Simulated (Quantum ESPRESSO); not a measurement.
# OZr in Quantum ESPRESSO: single point with PBE

Aim: the single point of OZr with PBE.

Program: Quantum ESPRESSO 7.5. These are calculated values, not measurements. Logs are shortened: lines on timing, memory, paths and dates and some standing lists are left out, and cuts for length are marked.

**1. The undisturbed crystal**

The cell holds a molecule in a box, 2 atoms: a = 9.000 Å, b = 9.000 Å, c = 11.000 Å, α = 90.00°, β = 90.00°, γ = 90.00°.

**2. Single point, PBE (atoms moved at random, drawn with an rms of 0.05 Å)**

pw.in reads:

```
&CONTROL
  calculation = 'scf'
  prefix = 'pwscf'
  outdir = './tmp'
  pseudo_dir = './pseudo'
  tprnfor = .true.
  disk_io = 'nowf'
/
&SYSTEM
  ibrav = 0
  nat = 2
  ntyp = 2
  ecutwfc = 84
  nbnd = 15
  occupations = 'smearing'
  smearing = 'fd'
  degauss = 0.00367493
/
&ELECTRONS
  conv_thr = 4d-10
  electron_maxstep = 120
  mixing_beta = 0.5
/
ATOMIC_SPECIES
O     15.9990 O.upf
Zr    91.2240 Zr.upf
CELL_PARAMETERS angstrom
   9.0000000000    0.0000000000    0.0000000000
   0.0000000000    9.0000000000    0.0000000000
   0.0000000000    0.0000000000   11.0000000000
ATOMIC_POSITIONS crystal
O      0.5087910000    0.5014860000    0.4218240000
Zr     0.5009760000    0.5051750000    0.5807230000
K_POINTS gamma
```

Potentials or basis: PseudoDojo 0.4.1 SR PBE standard.

Launch:

```console
OMP_NUM_THREADS=1 pw.x -in pw.in > pw.out
```

pw.out:

```text
This program is part of the open-source Quantum ESPRESSO suite
     for quantum simulation of materials; please cite
         "P. Giannozzi et al., J. Phys.:Condens. Matter 21 395502 (2009);
         "P. Giannozzi et al., J. Phys.:Condens. Matter 29 465901 (2017);
         "P. Giannozzi et al., J. Chem. Phys. 152 154105 (2020);
     in publications or presentations arising from this work. More details at

     gamma-point specific algorithms are used

     G-vector sticks info
     --------------------
     sticks:   dense  smooth     PW     G-vecs:    dense   smooth      PW
     Sum        7721    7721   1933               625465   625465   78153

     Using Slab Decomposition

     bravais-lattice index     =            0
     lattice parameter (alat)  =      17.0075  a.u.
     unit-cell volume          =    6012.7660 (a.u.)^3
     number of atoms/cell      =            2
     number of atomic types    =            2
     number of electrons       =        18.00
     number of Kohn-Sham states=           15
     kinetic-energy cutoff     =      84.0000  Ry
     charge density cutoff     =     336.0000  Ry
     scf convergence threshold =      4.0E-10
     mixing beta               =       0.5000
     number of iterations used =            8  plain     mixing
     Exchange-correlation= PBE
                           (   1   4   3   4   0   0   0)

     celldm(1)=  17.007535  celldm(2)=   0.000000  celldm(3)=   0.000000
     celldm(4)=   0.000000  celldm(5)=   0.000000  celldm(6)=   0.000000

     crystal axes: (cart. coord. in units of alat)
               a(1) = (   1.000000   0.000000   0.000000 )
               a(2) = (   0.000000   1.000000   0.000000 )
               a(3) = (   0.000000   0.000000   1.222222 )

     reciprocal axes: (cart. coord. in units 2 pi/alat)
               b(1) = (  1.000000  0.000000  0.000000 )
               b(2) = (  0.000000  1.000000  0.000000 )
               b(3) = (  0.000000  0.000000  0.818182 )

     PseudoPot. # 1 for O  read from file:
     O.upf
     Pseudo is Norm-conserving + core correction, Zval =  6.0
     Generated using ONCVPSP code by D. R. Hamann
     Using radial grid of  936 points,  5 beta functions with:
                l(1) =   0
                l(2) =   0
                l(3) =   1
                l(4) =   1
                l(5) =   2

     PseudoPot. # 2 for Zr read from file:
     Zr.upf
     Pseudo is Norm-conserving + core correction, Zval = 12.0
     Generated using ONCVPSP code by D. R. Hamann
     Using radial grid of 1622 points,  6 beta functions with:
                l(1) =   0
                l(2) =   0
                l(3) =   1
                l(4) =   1
                l(5) =   2
                l(6) =   2

     atomic species   valence    mass     pseudopotential
     O                 6.00    15.99900     O ( 1.00)
     Zr               12.00    91.22400     Zr( 1.00)

     No symmetry found

   Cartesian axes

     site n.     atom                  positions (alat units)
         1        O      tau(   1) = (   0.5087910   0.5014860   0.5155627  )
         2        Zr     tau(   2) = (   0.5009760   0.5051750   0.7097726  )

     number of k points=     1  Fermi-Dirac smearing, width (Ry)=  0.0037
                       cart. coord. in units 2pi/alat
        k(    1) = (   0.0000000   0.0000000   0.0000000), wk =   2.0000000

     Dense  grid:   312733 G-vectors     FFT dimensions: ( 100, 100, 125)

     Initial potential from superposition of free atoms

     starting charge      17.9976, renormalised to      18.0000

     negative rho (up, down):  5.643E-05 0.000E+00
     Starting wfcs are   14 randomized atomic wfcs +    1 random wfcs

     Self-consistent Calculation

     iteration #  1     ecut=    84.00 Ry     beta= 0.50
     Davidson diagonalization with overlap
     ethr =  1.00E-02,  avg # of iterations =  7.0

     negative rho (up, down):  3.941E-06 0.000E+00

     total energy              =    -133.57461717 Ry
     estimated scf accuracy    <       1.18614885 Ry

     iteration #  2     ecut=    84.00 Ry     beta= 0.50
     Davidson diagonalization with overlap
     ethr =  6.59E-03,  avg # of iterations =  2.0

     negative rho (up, down):  1.580E-06 0.000E+00

     total energy              =    -133.09526089 Ry
     estimated scf accuracy    <       6.51396841 Ry

     iteration #  3     ecut=    84.00 Ry     beta= 0.50
     Davidson diagonalization with overlap
     ethr =  6.59E-03,  avg # of iterations =  2.0

     total energy              =    -134.10318743 Ry
     estimated scf accuracy    <       0.16958383 Ry

     iteration #  4     ecut=    84.00 Ry     beta= 0.50
     Davidson diagonalization with overlap
     ethr =  9.42E-04,  avg # of iterations =  1.0

     total energy              =    -134.07488253 Ry
     estimated scf accuracy    <       0.08971342 Ry

     iteration #  5     ecut=    84.00 Ry     beta= 0.50
     Davidson diagonalization with overlap
     ethr =  4.98E-04,  avg # of iterations =  2.0

     total energy              =    -134.09054077 Ry
     estimated scf accuracy    <       0.00225871 Ry

     iteration #  6     ecut=    84.00 Ry     beta= 0.50
     Davidson diagonalization with overlap
     ethr =  1.25E-05,  avg # of iterations = 13.0

     total energy              =    -134.09014231 Ry
     estimated scf accuracy    <       0.00316962 Ry

     iteration #  7     ecut=    84.00 Ry     beta= 0.50
     Davidson diagonalization with overlap
     ethr =  1.25E-05,  avg # of iterations =  1.0

     total energy              =    -134.09045446 Ry
     estimated scf accuracy    <       0.00006440 Ry

     iteration #  8     ecut=    84.00 Ry     beta= 0.50
     Davidson diagonalization with overlap
     ethr =  3.58E-07,  avg # of iterations =  3.0

     total energy              =    -134.09047863 Ry
     estimated scf accuracy    <       0.00005606 Ry

     iteration #  9     ecut=    84.00 Ry     beta= 0.50
     Davidson diagonalization with overlap
     ethr =  3.11E-07,  avg # of iterations =  1.0

     total energy              =    -134.09047586 Ry
     estimated scf accuracy    <       0.00001950 Ry

     iteration # 10     ecut=    84.00 Ry     beta= 0.50
     Davidson diagonalization with overlap
     ethr =  1.08E-07,  avg # of iterations =  2.0

     total energy              =    -134.09047806 Ry
     estimated scf accuracy    <       0.00000023 Ry

     iteration # 11     ecut=    84.00 Ry     beta= 0.50
     Davidson diagonalization with overlap
     ethr =  1.29E-09,  avg # of iterations =  4.0

     total energy              =    -134.09047797 Ry
     estimated scf accuracy    <       0.00000094 Ry

     iteration # 12     ecut=    84.00 Ry     beta= 0.50
     Davidson diagonalization with overlap
     ethr =  1.29E-09,  avg # of iterations =  2.0

     total energy              =    -134.09047815 Ry
     estimated scf accuracy    <       0.00000006 Ry

     iteration # 13     ecut=    84.00 Ry     beta= 0.50
     Davidson diagonalization with overlap
     ethr =  3.27E-10,  avg # of iterations =  1.0

     total energy              =    -134.09047816 Ry
     estimated scf accuracy    <          1.0E-09 Ry

     iteration # 14     ecut=    84.00 Ry     beta= 0.50
     Davidson diagonalization with overlap
     ethr =  5.60E-12,  avg # of iterations =  3.0

     End of self-consistent calculation

          k = 0.0000 0.0000 0.0000 ( 39077 PWs)   bands (ev):

   -54.5508 -32.9376 -32.6299 -32.6298 -20.9815  -7.7665  -7.7665  -7.7177
    -3.9171  -3.6209  -3.6124  -2.1301  -2.1301  -1.1878  -0.0198

     the Fermi energy is    -3.7852 ev

!    total energy              =    -134.09047816 Ry
     estimated scf accuracy    <          1.7E-10 Ry
     smearing contrib. (-TS)   =      -0.00394665 Ry
     internal energy E=F+TS    =    -134.08653151 Ry

     The total energy is F=E-TS. E is the sum of the following terms:
     one-electron contribution =    -196.02614826 Ry
     hartree contribution      =      95.85757366 Ry
     xc contribution           =     -27.87600879 Ry
     ewald contribution        =      -6.04194812 Ry

     convergence has been achieved in  14 iterations

     Forces acting on atoms (cartesian axes, Ry/au):

     atom    1 type  1   force =    -0.00234703    0.00108667    0.05848667
     atom    2 type  2   force =     0.00234703   -0.00108667   -0.05848667

     Total force =     0.082793     Total SCF correction =     0.000024

=------------------------------------------------------------------------------=
   JOB DONE.
=------------------------------------------------------------------------------=
```

Run time: 57 s. Hardware: 1 thread of AMD EPYC (Zen 3), shared host; peak memory 0.43 GiB.

Results:

```
Free energy   : -1824.3939 eV
Largest force : 1.505 eV/Å
```

Forces in eV/Å, atoms in the order of the input:
```
O   -0.060  0.028  1.504
Zr   0.060 -0.028 -1.504
```
